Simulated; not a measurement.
**Two states of ScTiF₆**

```xyz
8
Lattice="-0.0065 4.0905 4.1062 4.1547 0.0145 4.0851 4.2171 4.1319 -0.0479" Properties=species:S:1:pos:R:3 pbc="T T T"
Ti    4.3237    4.2025    4.0508
F     4.1848    4.2202    2.1772
F     4.3451    4.0920    6.3490
F     1.9094    3.8391    3.9999
F     6.5849    4.1198    4.0804
F     3.9832    2.1645    4.2000
F     4.0163    6.2930    4.0846
Sc    8.3148    4.4003    4.2731
```

The numbers come from plane-wave PAW DFT: r2SCAN, with U_eff = 6.83 eV on Ti d (all-electron-ortho-atomic projectors), 500 eV, 4×4×4 (shifted by 0, 0.5, 0 steps) k points, cold occupations (width 0.1381 eV). Nothing was relaxed.

State A: no moments (no spin polarisation). State B: Ti1 up (collinear spin).

Q: Compare the two self-consistent states.

A: State B is lower by 277.3 meV an atom at zero smearing; in free energy at this smearing B lies -275.4 meV an atom from A.

| state | free energy (meV/atom) | largest moment in a small sphere (μB) | net moment (μB/cell) | gap on mesh (eV) | pressure (GPa) | largest force (eV/Å) |
| --- | --- | --- | --- | --- | --- | --- |
| A | 275.4 | 0.00 | 0.00 | metal | -2.4 | 5.81 |
| B | 0.0 | 0.72 | 1.00 | 4.28 | -2.3 | 5.85 |

Origin: a cell with some sites substituted, so it need not be a known compound. Caveats: an odd or shifted mesh can miss the band edges, so this level's true gap may be smaller; atoms or cell far from equilibrium; odd electron count without spin polarisation, so a magnetic state may lie lower; the Fermi level lies in a narrow band between gaps, which spin or distortion may split; the k mesh is coarse if the cell is a metal.

Time and hardware: of two timed runs behind this (inputs of 8 atoms), the shorter took 3.8 min of wall time and the longer 9.6 min, on one thread (processor not recorded). The program was a development build.
